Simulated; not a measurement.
## SiTe2 monolayer (2H) under uniaxial strain along a, the zigzag direction, with the width clamped

Wanted: the shifts of the zone-centre modes of SiTe2 monolayer (2H) with strain.

Main program and level: unnamed code; DFT PBE, scalar-relativistic, plane waves, PAW; PAW set soft_1.

### 1. The starting structure

The cell holds 3 atoms: 1 Si and 2 Te. Its edges and angles: a = 3.680 Å, b = 3.680 Å, c = 31.000 Å, α = 90.0°, β = 90.0°, γ = 120.0°. Vacuum lies along c. The height across the vacuum is the one that the program set for its solve, not the one typed.

### 2. Bringing the structure to rest

The cell and atoms are relaxed, since residual forces and stress would shift the frequencies. The program lengthens the typed cell of 20.0 Å along the normal to 31.0 Å, as its cut-off of the electrostatics needs, and moves no atom.

Contents of input.yaml:

```yaml
crystal:
  lattice:
    - [3.68, 0.0, 0.0]
    - [-1.84, 3.18697, 0.0]
    - [0.0, 0.0, 20.0]
  atoms:
    - { symbol: Si, position: [0.333333, 0.666667, 0.5] }
    - { symbol: Te, position: [0.666667, 0.333333, 0.59] }
    - { symbol: Te, position: [0.666667, 0.333333, 0.41] }
  periodic: [true, true, false]
kpoints:
  mp_grid: { grid: [15, 15, 1] }
hamiltonian:
  xc: pbe
  pseudopotentials: { kind: paw, paw: { folder: soft_1 } }
scf:
  occupations: { method: gaussian, width: 0.1 }
output:
  forces: true
  stress: true
  eigenvalues: true
  write_density: true
  write_potential: true
  elf: true
  volumetric_format: npy
relax:
  adjacent_minimum: "off"
  f_tol: 0.005
  max_steps: 80
  cell: { stress_2d_tol: 0.02 }
```

The run is started by

```sh
dft run input.yaml --threads 4 --pin off --max-ram 16384MiB --backend cpu --events-out ev --progress --plain --runs-dir out
```

Numbers of over 12 decimals in the logs are rounded to 6 here.

What it wrote:

```text
Warning: crystal.periodic: the lattice vector that does not repeat stood 0.000° off the slab's normal, 20.000 Å along it as the deck builds it. The run solves the slab on a vector along the normal, 31.000 Å long, with every atom where it was (on the deck's vector they left 16.40 Å outside them, and the widest stretch free of ions among them is 1.80 Å). A fractional position that the run reports is one of the run's ce [...]
Warning: the atoms were moved onto the symmetric positions of the space group found under crystal.symmetry.tolerance 1.0e-5 (fractional; no operation is sought that the atoms, as they stand in a round, miss by more than twice it, and no atom is moved by as much as it), and the run uses the moved positions. Before a round's move an operation carried an atom to 4.91e-6 Å from where it should land, the largest such dist [...]
crystal.periodic: the lattice vector that does not repeat stood 0.000° off the slab's normal, 20.000 Å along it as the deck builds it. The run solves the slab on a vector along the normal, 31.000 Å long, with every atom where it was (on the deck's vector they left 16.40 Å outside them, and the widest stretch free of ions among them is 1.80 Å). A fractional position that the run reports is one of the run's cell, which [...]
Engine: dft, aarch64-unknown-linux-gnu
Pseudopotentials: kind: paw
Pseudopotential: Si, paw, valence charge 4, recommended cutoff 420 eV (normal), soft_1/Si.paw
Pseudopotential: Te, paw, valence charge 16, recommended cutoff 420 eV (normal), soft_1/Te.paw
Functional definition: PBE
  parameter kappa = 0.804
  parameter beta = 0.066725
  exchange = pbe_x(kappa = kappa, mu = beta*pi^2/3)
  correlation = pbe_c(beta = beta)
Crystal: 3 atoms, lattice volume = 363.570 Å³
Basis set: ecut = 420 eV, 7087 PW (Γ), exchange–correlation on 50×50×432 points (8 copies of the dense FFT grid, shifted against one another)
Bands: 22, of which v1, the nominal top of the filled ones, is band 18 counted from 1 (17 counted from 0)
Symmetry: 12 space group operations
Space group: P-6m2 (ITA 187), of the structure as read, at distance tolerance 7.1e-5 Å
k-points: 27 of 225 (time reversal used)
Non-local potential: Si, projectors of the file, l = 0: 2, l = 1: 2, l = 2: 1
Non-local potential: Te, projectors of the file, l = 0: 2, l = 1: 2, l = 2: 2, l = 3: 1
PAW form: soft (Blöchl's): semilocal exchange-correlation on the pseudo side does not see the compensation charge
PAW one-centre angular grid: Si, 110 points (default); XC on 64 Gauss nodes
PAW one-centre angular grid: Te, 590 points (default); XC on 64 Gauss nodes
Initial density: superposition of atomic densities (neutral atoms: chi_scale 0, normalization atom)
Initial wavefunctions: pseudopotential atomic-orbital guess
Functional: x = pbe(κ = 0.804, μ = 0.219515), c = pbe(β = 0.066725)
iter 1 solved again at ethr=1.27e-3 eV; its pass at ethr=3.10e-3 eV (dr2=4.58e-1 eV) is discarded
SCF iter   1: F=—  HF=-14595.047685 eV  |F-HF|=—  |Δ(HF+E_count)|=         —  Δρ=9.06e-3  dr2=4.72e-1  ethr=1.27e-3  ⟨swp⟩=1.9  Hψ=5822  notcnv=0
preconditioner: auto → LDOS  [metal: Δε(μ)=0.018 eV  Ē_g=7.955 eV  σ=0.100 eV  W_gap=0.10  n_scr=18 (ndim 8)  ℏωp=7.8 eV  f_vac=0.739  D(μ)=3.44/eV (n_scr^D=12)  β→1.0]
SCF iter   2: F=—  HF=-14594.971174 eV  |F-HF|=—  |Δ(HF+E_count)|=   7.65e-2  Δρ=2.41e-3  dr2=2.20e-2  ethr=1.27e-3  ⟨swp⟩=3.7  Hψ=1130  notcnv=0
SCF iter   3: F=—  HF=-14594.974478 eV  |F-HF|=—  |Δ(HF+E_count)|=   3.30e-3  Δρ=1.18e-3  dr2=1.41e-2  ethr=6.11e-5  ⟨swp⟩=3.0  Hψ=1422  notcnv=0
SCF iter   4: F=—  HF=-14594.972018 eV  |F-HF|=—  |Δ(HF+E_count)|=   2.46e-3  Δρ=3.06e-4  dr2=1.53e-3  ethr=3.91e-5  ⟨swp⟩=3.7  Hψ=1346  notcnv=0
SCF iter   5: F=—  HF=-14594.971839 eV  |F-HF|=—  |Δ(HF+E_count)|=   1.79e-4  Δρ=1.19e-4  dr2=1.96e-4  ethr=4.26e-6  ⟨swp⟩=2.1  Hψ=837  notcnv=0
SCF iter   6: F=—  HF=-14594.971804 eV  |F-HF|=—  |Δ(HF+E_count)|=   3.51e-5  Δρ=3.32e-5  dr2=8.37e-6  ethr=5.45e-7  ⟨swp⟩=3.9  Hψ=1409  notcnv=0
SCF iter   7: F=—  HF=-14594.971852 eV  |F-HF|=—  |Δ(HF+E_count)|=   4.79e-5  Δρ=8.13e-6  dr2=2.53e-7  ethr=2.33e-8  ⟨swp⟩=2.7  Hψ=1168  notcnv=0
SCF iter   8: F=-14594.971852 eV  HF=-14594.971852 eV  |F-HF|=4.85e-8  |Δ(HF+E_count)|=   2.30e-7  Δρ=1.76e-6  dr2=1.23e-8  ethr=2.78e-10  ⟨swp⟩=22.0  Hψ=6894  notcnv=0
SCF 1 converged in 8 iterations: F = -14594.971852 eV  dr2 = 1.23e-8
  Residual-converged pass: ⟨swp⟩=1.1  Hψ=704  notcnv=0  max |occ|·‖R‖ = 7.0e-9 eV (tolerance 1.0e-8 eV)  dr2=1.23e-8  dr2_onsite=6.47e-10  max |Δocc| = 1.2e-10
  greatest PAW one-centre occupation: 0.998 electrons in one spin orbital (limit 2), on the Te atom at site 2 (counted from 0), in its partial waves of l = 2
relax step   1: F+E_penalty+E_count = -14594.97185232 eV  Δ(F+E_penalty+E_count) = +0.000e0 eV  max|allowed force component| = 3.891e-1 eV/Å  Δτ_max = 0.0000 Å  P = -0.771 N/m  Ω = 363.570 Å³  fix = [c, alpha, beta]  reactions: c -0.000 N/m  (8 SCF iters, dr2 threshold 1.00e-7 eV, accepted)
Crystal: 3 atoms, lattice volume = 347.456 Å³
Basis set: ecut = 420 eV, 6691 PW (Γ), exchange–correlation on 50×50×432 points (8 copies of the dense FFT grid, shifted against one another)
Initial density: handed on by an earlier stage of this run
Initial wavefunctions: those handed on with the density
iter 1 solved again at ethr=7.55e-5 eV; its pass at ethr=3.10e-3 eV (dr2=2.72e-2 eV) is discarded
SCF iter   1: F=—  HF=-14595.024445 eV  |F-HF|=—  |Δ(HF+E_count)|=         —  Δρ=2.65e-3  dr2=2.94e-2  ethr=7.55e-5  ⟨swp⟩=3.0  Hψ=5145  notcnv=0
preconditioner: auto → LDOS  [metal: Δε(μ)=0.065 eV  Ē_g=7.776 eV  σ=0.100 eV  W_gap=0.36  n_scr=18 (ndim 8)  ℏωp=8.0 eV  f_vac=0.731  D(μ)=1.96/eV (n_scr^D=8)  β→1.0]
SCF iter   2: F=—  HF=-14595.023190 eV  |F-HF|=—  |Δ(HF+E_count)|=   1.26e-3  Δρ=1.33e-3  dr2=1.79e-2  ethr=7.55e-5  ⟨swp⟩=3.0  Hψ=1316  notcnv=0
SCF iter   3: F=—  HF=-14595.020402 eV  |F-HF|=—  |Δ(HF+E_count)|=   2.79e-3  Δρ=4.34e-4  dr2=1.43e-3  ethr=4.97e-5  ⟨swp⟩=3.4  Hψ=1410  notcnv=0
SCF iter   4: F=—  HF=-14595.020294 eV  |F-HF|=—  |Δ(HF+E_count)|=   1.08e-4  Δρ=1.06e-4  dr2=6.40e-5  ethr=3.97e-6  ⟨swp⟩=3.4  Hψ=1262  notcnv=0
SCF iter   5: F=—  HF=-14595.020333 eV  |F-HF|=—  |Δ(HF+E_count)|=   3.83e-5  Δρ=2.82e-5  dr2=3.20e-6  ethr=1.78e-7  ⟨swp⟩=3.1  Hψ=1255  notcnv=0
SCF iter   6: F=-14595.020334 eV  HF=-14595.020334 eV  |F-HF|=4.75e-9  |Δ(HF+E_count)|=   1.68e-6  Δρ=6.78e-6  dr2=1.77e-7  ethr=8.33e-10  ⟨swp⟩=18.3  Hψ=7410  notcnv=0
SCF 2 converged in 6 iterations: F = -14595.020334 eV  dr2 = 1.77e-7
[...]
SCF iter   1: F=—  HF=-14595.036830 eV  |F-HF|=—  |Δ(HF+E_count)|=         —  Δρ=7.77e-4  dr2=3.58e-3  ethr=8.27e-6  ⟨swp⟩=3.6  Hψ=4761  notcnv=0
preconditioner: auto → LDOS  [metal: Δε(μ)=0.033 eV  Ē_g=7.887 eV  σ=0.100 eV  W_gap=0.18  n_scr=18 (ndim 8)  ℏωp=8.0 eV  f_vac=0.735  D(μ)=2.21/eV (n_scr^D=10)  β→1.0]
SCF iter   2: F=—  HF=-14595.036254 eV  |F-HF|=—  |Δ(HF+E_count)|=   5.76e-4  Δρ=1.66e-4  dr2=1.07e-4  ethr=8.27e-6  ⟨swp⟩=2.9  Hψ=898  notcnv=0
SCF iter   3: F=—  HF=-14595.036354 eV  |F-HF|=—  |Δ(HF+E_count)|=   9.95e-5  Δρ=9.11e-5  dr2=3.92e-5  ethr=2.98e-7  ⟨swp⟩=3.0  Hψ=1298  notcnv=0
SCF iter   4: F=—  HF=-14595.036340 eV  |F-HF|=—  |Δ(HF+E_count)|=   1.31e-5  Δρ=2.15e-5  dr2=3.24e-6  ethr=1.09e-7  ⟨swp⟩=3.0  Hψ=1192  notcnv=0
SCF iter   5: F=-14595.036341 eV  HF=-14595.036341 eV  |F-HF|=2.93e-8  |Δ(HF+E_count)|=   9.90e-7  Δρ=6.29e-6  dr2=1.65e-7  ethr=8.33e-10  ⟨swp⟩=18.4  Hψ=7554  notcnv=0
SCF 3 converged in 5 iterations: F = -14595.036341 eV  dr2 = 1.65e-7
  greatest PAW one-centre occupation: 0.998 electrons in one spin orbital (limit 2), on the Te atom at site 1 (counted from 0), in its partial waves of l = 2
relax step   3: F+E_penalty+E_count = -14595.03634149 eV  Δ(F+E_penalty+E_count) = -1.601e-2 eV  max|allowed force component| = 9.471e-2 eV/Å  Δτ_max = 0.0372 Å  P = -0.320 N/m  Ω = 345.699 Å³  energy of the carried Pulay correction = +5.670e-4 eV  fix = [c, alpha, beta]  reactions: c -0.000 N/m  (5 SCF iters, dr2 threshold 3.00e-7 eV, accepted)
[...]
relax step   4: F+E_penalty+E_count = -14595.03823182 eV  Δ(F+E_penalty+E_count) = -1.890e-3 eV  max|allowed force component| = 3.762e-3 eV/Å  Δτ_max = 0.0163 Å  P = -0.050 N/m  Ω = 345.159 Å³  energy of the carried Pulay correction = +5.849e-4 eV  fix = [c, alpha, beta]  reactions: c -0.000 N/m  (5 SCF iters, dr2 threshold 3.00e-7 eV, accepted)
[...]
relax step   5: F+E_penalty+E_count = -14595.03824717 eV  Δ(F+E_penalty+E_count) = -1.536e-5 eV  max|allowed force component| = 1.332e-3 eV/Å  Δτ_max = 0.0002 Å  P = -0.032 N/m  Ω = 345.035 Å³  energy of the carried Pulay correction = +5.891e-4 eV  fix = [c, alpha, beta]  reactions: c -0.000 N/m  (4 SCF iters, dr2 threshold 3.41e-9 eV, accepted)
[...]
relax step   6: F+E_penalty+E_count = -14595.03826523 eV  Δ(F+E_penalty+E_count) = -1.806e-5 eV  max|allowed force component| = 6.347e-4 eV/Å  Δτ_max = 0.0004 Å  P = +0.001 N/m  Ω = 344.741 Å³  energy of the carried Pulay correction = +5.988e-4 eV  fix = [c, alpha, beta]  reactions: c +0.000 N/m  (4 SCF iters, dr2 threshold 1.40e-9 eV, accepted)
Basis set: ecut = 420 eV, 6625 PW (Γ), exchange–correlation on 48×48×432 points (8 copies of the dense FFT grid, shifted against one another)
Initial wavefunctions: pseudopotential atomic-orbital guess (no wavefunctions were taken with the density)
iter 1 solved again at ethr=7.97e-7 eV; its pass at ethr=3.10e-3 eV (dr2=2.87e-4 eV) is discarded
SCF iter   1: F=—  HF=-14595.037639 eV  |F-HF|=—  |Δ(HF+E_count)|=         —  Δρ=2.23e-5  dr2=4.27e-7  ethr=7.97e-7  ⟨swp⟩=5.5  Hψ=6958  notcnv=0
eigensolver tolerance schedule: the retry pair's looser diagonalisation over-reported the residual by 670.72 of it (diagonalisation noise at 0.21 of the residual, at the tolerance the schedule requests for it); recorded, not acted on — ethr = c·dr2/N_el stays at c = 1.0e-1
SCF iter   2: F=—  HF=-14595.037678 eV  |F-HF|=—  |Δ(HF+E_count)|=   3.93e-5  Δρ=7.56e-6  dr2=2.11e-7  ethr=1.19e-9  ⟨swp⟩=5.4  Hψ=2000  notcnv=0
SCF iter   3: F=—  HF=-14595.037678 eV  |F-HF|=—  |Δ(HF+E_count)|=   5.47e-8  Δρ=2.16e-6  dr2=3.48e-8  ethr=5.85e-10  ⟨swp⟩=2.6  Hψ=1159  notcnv=0
SCF iter   4: F=—  HF=-14595.037678 eV  |F-HF|=—  |Δ(HF+E_count)|=   1.67e-8  Δρ=6.10e-7  dr2=1.23e-9  ethr=9.66e-11  ⟨swp⟩=3.6  Hψ=1161  notcnv=0
SCF iter   5: F=—  HF=-14595.037678 eV  |F-HF|=—  |Δ(HF+E_count)|=  8.37e-11  Δρ=1.22e-7  dr2=1.15e-10  ethr=3.43e-12  ⟨swp⟩=3.2  Hψ=1292  notcnv=0
SCF iter   6: F=—  HF=-14595.037678 eV  |F-HF|=—  |Δ(HF+E_count)|=   1.95e-9  Δρ=3.42e-8  dr2=5.63e-12  ethr=1.00e-12  ⟨swp⟩=3.1  Hψ=1055  notcnv=0
SCF iter   7: F=-14595.037678 eV  HF=-14595.037678 eV  |F-HF|=8.73e-11  |Δ(HF+E_count)|=  3.42e-10  Δρ=7.60e-9  dr2=1.17e-13  ethr=1.00e-12  ⟨swp⟩=14.5  Hψ=4578  notcnv=0
SCF 7 converged in 7 iterations: F = -14595.037678 eV  dr2 = 1.17e-13
relax step   7: F+E_penalty+E_count = -14595.03767805 eV  Δ(F+E_penalty+E_count) = +5.872e-4 eV  max|allowed force component| = 5.396e-4 eV/Å  Δτ_max = 0.0000 Å  P = -0.000 N/m  Ω = 344.741 Å³  fix = [c, alpha, beta]  reactions: c -0.000 N/m  stress off target by 3.55e-4 N/m on what of the cell is left free  SCF on the basis re-selected at this cell (its energy is not comparable with the rows above)  (7 SCF iters)
basis re-selected at this cell: Δ(F+E_penalty+E_count) = +5.872e-4 eV, ΔP = -0.001 N/m vs the last step (what re-selecting the basis moved, of the pressure what is left beyond the Pulay correction that the steps carried, after the strain that the cell walked since its last selection, with what the two solves' SCF thresholds leave and, on support functions, any second-order correction that the steps lacked; it is no measure of the basis error at this ecutwfc). The dense FFT grid was sized anew with the basis: this SCF ran on 24×24×216 points, the steps before it on 25×25×216, so part of this shift can come from that change (see relax.cell in the input reference). [rest of the remark cut]
SCF converged after 7 iterations
Free energy (F): -14595.037678 eV
Harris-Foulkes:  -14595.037678 eV  (|F-HF|=8.73e-11)
Internal energy: -14595.027512 eV  (E = F + TS)
E sigma→0 (E₀):  -14595.032595 eV
Entropy (-TS):   -0.010166 eV (-3.389 meV/atom)
Fermi energy:    -4.853501 eV
--- Per-component energies (eV) ---
  E_band       = -991.591437
  E_kinetic    = 382.825690
  E_local      = -62424.914571  (includes V_loc(G=0)·N_el)
  E_nonlocal   = 152.420777
  E_hartree    = 30968.891956
  E_xc         = -300.898915
  E_vxc        = -250.791827  (∫ρ·V_xc dr)
  E_paw        = -9851.018507  (= ΣΔE_a)
  E_vpaw       = -788.915630  (= ΣTr[D̂ρ^β])
  E_aug_tail   = 0.000218  (compensation charges beyond the density's cutoff)
  E_ewald      = 26477.665841
  E_smearing   = -0.010166  (= −TS)
  E_closure    = -0.000000  (closes the sum)
  Σ components = -14595.037678   (vs F -14595.037678, Δ=0.00e0)
--- Forces (eV/Å), atoms counted from 1 ---
  atom   1  Si     0.00000000     0.00000000     0.00000000
  atom   2  Te    -0.00000000    -0.00000000    -0.00053960
  atom   3  Te    -0.00000000    -0.00000000     0.00053960
  max |Σ_I F_I| component: 6.48e-16 eV/Å
--- 2D stress c σ (N/m, compression-positive) ---
       -0.000355      -0.000000       0.000000
       -0.000000      -0.000355       0.000000
        0.000000       0.000000      -0.000000
  P = ½ c Tr σ = -0.0004 N/m
--- Band table (eV; the first three rows and the last of 27) ---
  k-point 0: bands = [... 14 lower, -4.3499, -4.3499, -3.6343, -3.1804, -3.1804, -1.3244, -1.3244, -0.8401]
  k-point 1: bands = [... 14 lower, -5.0999, -4.5157, -3.7022, -3.3056, -3.2913, -1.5199 (-1.5199°), -1.1726, -0.7009]
  k-point 2: bands = [... 14 lower, -6.3033, -4.9029, -4.7968, -3.5775, -3.1670, -1.9206, -0.8664, -0.4661]
  k-point 26: bands = [... 14 lower, -9.2604, -8.2120, -8.0528, -5.3005, -5.2470, -3.8358, -1.2062, 0.4512]
  ° read free of the cell's end (the report's vacuum.weakly_bound_levels)
--- Relaxed structure (6 steps of the walk, 6 accepted, 1 SCFs on fresh bases) ---
  F+E_penalty+E_count = -14595.03767805 eV   max|allowed force component| = 5.396e-4 eV/Å   (the final SCF, on the basis selected at the relaxed cell)
  cell:  # Å, volume = 344.7414 Å³
    - [3.583443, 0, 0]
    - [-1.791722, 3.103353, 0]
    - [0, 0, 31.0]
  atoms:
    - { symbol: Si, position: [0.333333, 0.666667, 0.322581] }
    - { symbol: Te, position: [0.666667, 0.333333, 0.383803] }
    - { symbol: Te, position: [0.666667, 0.333333, 0.261358] }
```

It took 37 s on 4 threads of Arm Neoverse V2, shared host; peak memory 0.7 GiB; 2.4 min of CPU time.

Step by step:

```csv
step,energy less that of the first step (eV),largest force component (eV/Å),volume (Å³)
1,0.0000,0.3891,363.57
2,-0.0485,0.2732,347.46
3,-0.0645,0.0947,345.70
4,-0.0664,0.0038,345.16
5,-0.0664,0.0013,345.03
6,-0.0664,0.0006,344.74
7*,-0.0658,0.0005,344.74
```

Relaxation steps marked * repeat the geometry before them on a plane-wave basis chosen anew for their cell, so energy and pressure can jump there.

The run keeps the 12 symmetry operations that it works with, so distortions that break them were not tested.

```csv
cell as run,before,after,change
a (Å),3.680,3.583,-2.6 %
b (Å),3.680,3.583,-2.6 %
```

The atoms that moved most (Å, along periodic axes as changes of fractional coordinates times the final cell, across vacuum about the mean position):

```csv
atom,dx,dy,dz,length
Te2,0.000,0.000,0.098,0.098
Te3,0.000,0.000,-0.098,0.098
```

Final coordinates:

```cif
data_structure
_symmetry_space_group_name_H-M 'P 1'
_symmetry_Int_Tables_number 1
_cell_length_a 3.5834
_cell_length_b 3.5834
_cell_length_c 31.0000
_cell_angle_alpha 90.000
_cell_angle_beta 90.000
_cell_angle_gamma 120.000
_cell_volume 344.74
loop_
_atom_site_label
_atom_site_type_symbol
_atom_site_fract_x
_atom_site_fract_y
_atom_site_fract_z
_atom_site_occupancy
Si1 Si 0.33333 0.66667 0.32258 1
Te2 Te 0.66667 0.33333 0.38380 1
Te3 Te 0.66667 0.33333 0.26136 1
```

Numbers from this step:

```yaml
gap_on_the_k_mesh: 0 eV
area_per_atom: 3.707 Å²
```

Electrostatic potential energy in the ac plane at fractional y = 0.333, with atoms of Te within 0.2 Å of it. With pseudopotentials it is smooth inside the atoms' cores, unlike the true potential.

Ten even steps from '0' (-28 eV) to '9' (0 eV), each cell a mean:
```
99999999999999
99999999999999
99999999999999
99999999999999
99999999999999
99999999999999
99999999999999
99999999999999
99999999999999
99999999999999
99999999999999
99999999999999
99999999999999
99999998877889
78998510465203
88888764343457
77777887767788
78887510465103
99999875444567
99999999999999
99999999999999
99999999999999
99999999999999
99999999999999
```
Columns run along a (3.6 Å; values clipped at the 3rd and 97th percentile), rows up along c (31.0 Å). Atoms in or near the plane, at fractional coordinates: Te at (0.67, 0.38), Te at (0.67, 0.26).

ELF in the ac plane at fractional y = 0.333, with atoms of Te within 0.2 Å of it. It is the smooth field of the valence electrons, not physical close to the nuclei.

Ten even steps from '0' (0.00) to '9' (0.68), each cell a mean:
```
00000000000000
00000000000000
00000000000000
00000000000000
00000000000000
00000000000000
00000000000000
00000000000000
00000000000000
00000000000000
00000000000000
00000000000000
00000001111100
41013689999987
85347874222468
76667776544567
78787765444456
75347864211357
63125899988999
00000123444321
00000000000000
00000000000000
00000000000000
00000000000000
```
Columns run along a (3.6 Å), rows up along c (31.0 Å). Atoms in or near the plane, at fractional coordinates: Te at (0.67, 0.38), Te at (0.67, 0.26).

Valence density in the ac plane at fractional y = 0.333, with atoms of Te within 0.2 Å of it. It is the smooth field of the valence electrons, not physical close to the nuclei.

Ten steps, logarithmic in the rise over the least value, from '0' (0 e/Å³) to '9' (11 e/Å³), each cell a mean:
```
00000000000000
00000000000000
00000000000000
00000000000000
00000000000000
00000000000000
00000000000000
00000000000000
00000000000000
00000000000000
00000000000000
00000000000000
00000000000000
00000011222111
21112347999853
22222234565432
22222222222222
22112347999854
11001123455432
00000000000000
00000000000000
00000000000000
00000000000000
00000000000000
```
Columns run along a (3.6 Å), rows up along c (31.0 Å). Atoms in or near the plane, at fractional coordinates: Te at (0.67, 0.38), Te at (0.67, 0.26).

(Part 1 of 3 ends here.)

[Logs are printed without paths, hosts, clocks, repeated set-up lines and the standing remarks that a program may print on its own settings, such as how far it seeks lower states.]

[Hosts, paths, dates, database ids (printed as entryN), source tags and the programs' standing remarks are cut or masked in the printed files.]
